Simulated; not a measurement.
## Charge transition levels of O started in the widest void in zincblende BN

Supercell of 65 atoms (a = 7.212 Å, b = 7.212 Å, c = 7.212 Å, α = 90.00°, β = 90.00°, γ = 90.00°), the single k point (¼, ¼, ¼) without its symmetry partners, the program with PAW and plane waves, without spin–orbit coupling. Each charge state was relaxed with PBEsol; other functionals are single points on PBEsol atoms; where several starts ran, each row takes the lowest. The valence top and gap of the host come from its small cell on a dense mesh, with the band extrema sought between the mesh points, lined up by the mean potential. Energies hold the monopole and alignment terms (assumed dielectric constant 7.1) and put the Fermi level at the host's valence top.

PBEsol (host gap 4.30 eV):

```csv
charge,energy less that of q = +1 (eV),moment (μB),nearest atoms to the placed atom or the middle of the vacant sites (Å)
+1,0.000,1.0,"N 1.28, B 1.32, B 1.84, N 2.02"
0,-0.267,0 (no spin),"B 1.31, N 1.32, N 1.90, B 1.94"
−1,5.548,1.0,"B 1.36, B 1.36, N 1.60, N 2.14"
−2,9.269,0 (no spin),"B 1.48, B 1.48, B 1.48, B 1.48"
```

Where do the PBEsol transition levels lie? A level (q/q′) is [E(q′) − E(q)]/(q − q′).

Among the charges computed, from the valence top: (+1/0) at -0.27 eV, below the gap; (0/−2) at 4.77 eV, above the gap. The state −1 is never the lowest among those computed.

With a host gap of 5.80 eV, estimate where HSE06 puts the levels of the charges 0, −1, −2.

Among the charges computed, from the valence top: (0/−2) at 5.77 eV. The state −1 is never the lowest among those computed.

HSE06 (host gap 5.80 eV):

```csv
charge,energy less that of q = 0 (eV),moment (μB),nearest atoms to the placed atom or the middle of the vacant sites (Å)
0,0.000,0 (no spin),"B 1.31, N 1.32, N 1.90, B 1.94"
−1,6.812,1.0,"B 1.36, B 1.36, N 1.60, N 2.14"
−2,11.549,0 (no spin),"B 1.48, B 1.48, B 1.48, B 1.48"
```

By HSE06 the formation energies against the elements at the valence top are 6.84 eV (q = 0), 13.65 eV (q = −1), 18.40 eV (q = −2). Which of these states is stable with the Fermi level 4.35 eV above the valence top?

E(q) + q·E_F gives 6.84 eV (q = 0), 9.30 eV (q = −1), 9.70 eV (q = −2), so q = 0 (charges beyond the list could lie lower).

A level within a few tenths of an eV of an edge may be shallow, or near the edge only because that functional's gap is too small. A cell of this size at one k point can't place a shallow carrier.

Semilocal functionals tend to spread a hole or an electron that a hybrid traps, and a hybrid on PBEsol atoms lacks the distortion that traps it.

Each state relaxed from few starts and may have missed a lower structure; the structure can change with the charge, also beyond the atoms listed.

A level outside the gap means that one of its two charge states isn't stable for a Fermi level in the gap, in this cell.

Neutral oxygen is the lowest of the computed charges through most of the gap, because it can meet its bonding needs within the lattice: the short contacts to one B and one N suggest that it has inserted itself between them, leaving no easily filled acceptor orbital. Added electrons probably enter states with N–O antibonding character, which would explain why N drops out of the nearest neighbours and the doubly negative state has four equal B contacts at 1.48 Å. This resembles an oxide ion held by electropositive boron. The rebonding seems to repay more than the repulsion between the two electrons, so the singly negative state is skipped with both functionals. Whether the pair can be captured at all stays open, as the HSE06 level at 5.77 eV practically coincides with the conduction edge. The neutral formation energy of 6.84 eV reflects the cost of forcing an extra atom into a dense, stiff network, and makes such oxygen rare in equilibrium. Nothing here shows whether it would survive against moving onto a nitrogen site, where oxygen is ordinarily a donor.

Cost: 13 of the runs behind this (inputs of 2 to 65 atoms) took 0.5 s to 12 min of wall time each (median 48 s), on 7 to 8 threads of Arm Neoverse V2 (where recorded), plus one NVIDIA GB300 GPU for 4 of the runs. Among them: PBEsol single point (3 runs, 2 to 12 atoms), 0.5 to 3.6 s each on 7 to 8 threads, plus one NVIDIA GB300 GPU for 2 of the runs; PBEsol relaxation (3 runs, 65 atoms), 18 s to 1.8 min each on 7 threads; HSE06 single point (6 runs, 2 to 65 atoms), 3.9 s to 12 min each on 7 to 8 threads, plus one NVIDIA GB300 GPU for 2 of the runs. Launch command of the longest: `dft run in.yaml --threads 8 --pin off --max-ram 118750MiB --runs-dir r --events-out ev --progress --plain --backend cuda --devices 0,`. The times give a sense of scale, and aren't a controlled comparison. Some machines were shared with other jobs. The program was a development build.
